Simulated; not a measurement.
## Single point on InO₂

This is InO₂ placed on the sites of the CdI2 structure (a generated, not necessarily known, phase), then sheared and rattled.

Level of theory: PBE (all-electron LAPW, scalar relativity, no spin–orbit coupling, point nucleus). Sampling: 3×3×2 (shift 0.0, 0.0, 0.5 mesh steps) mesh with 0.15 eV Fermi–Dirac smearing (a coarse mesh, not converged over the zone). For a metal, stress, forces and moments on so few k-points can be far from the converged ones. No spin polarisation. The cell's electron count is odd, so a run with spin could end lower. Atoms are numbered as listed.

```
In O
1.0
     3.26187   -0.04244    0.03721
    -1.66769    2.68610   -0.07121
     0.06076   -0.09918    5.15613
In O
1 2
Direct
  0.22831 0.68814 0.80198
  0.54825 0.34554 0.06435
  0.87244 0.01273 0.56857
```

```tsv
atom	Fx (eV/Å)	Fy (eV/Å)	Fz (eV/Å)
In1	-0.462	-0.115	0.534
O2	0.071	0.237	-1.671
O3	0.390	-0.121	1.137
```

Stress (GPa; xx, yy, zz, yz, xz, xy; compression positive): 2.88, 8.51, -13.04, 1.48, -1.28, 1.61.

```
All-electron E − TS, for this scheme : -164143.389 eV
Pressure                             : -0.55 GPa
Largest force                        : 1.689 eV/Å
```

Problem. Now r2SCAN by all-electron PAW datasets generated for the cell without frozen cores, scalar-relativistic, point nucleus at the same geometry. How do the results move?

Solution. Compared with PBE, the pressure drops by 5.08 GPa to -5.63 GPa, and the forces move by 0.381 eV/Å (r.m.s. over the atoms).

Forces in eV/Å:
```
In1  -0.462 -0.120  0.510
O2    0.099  0.198 -2.123
O3    0.363 -0.078  1.613
```

Problem. The same cell and mesh under LDA (PW92) by all-electron full-potential LAPW, scalar-relativistic, point nucleus: what changes?

Solution. Against PBE, the pressure goes down by 8.44 GPa to -8.99 GPa, and the forces move by 0.419 eV/Å (r.m.s. over the atoms).

Forces in eV/Å:
```
In1  -0.420 -0.104  0.484
O2    0.090  0.168 -2.150
O3    0.330 -0.064  1.666
```
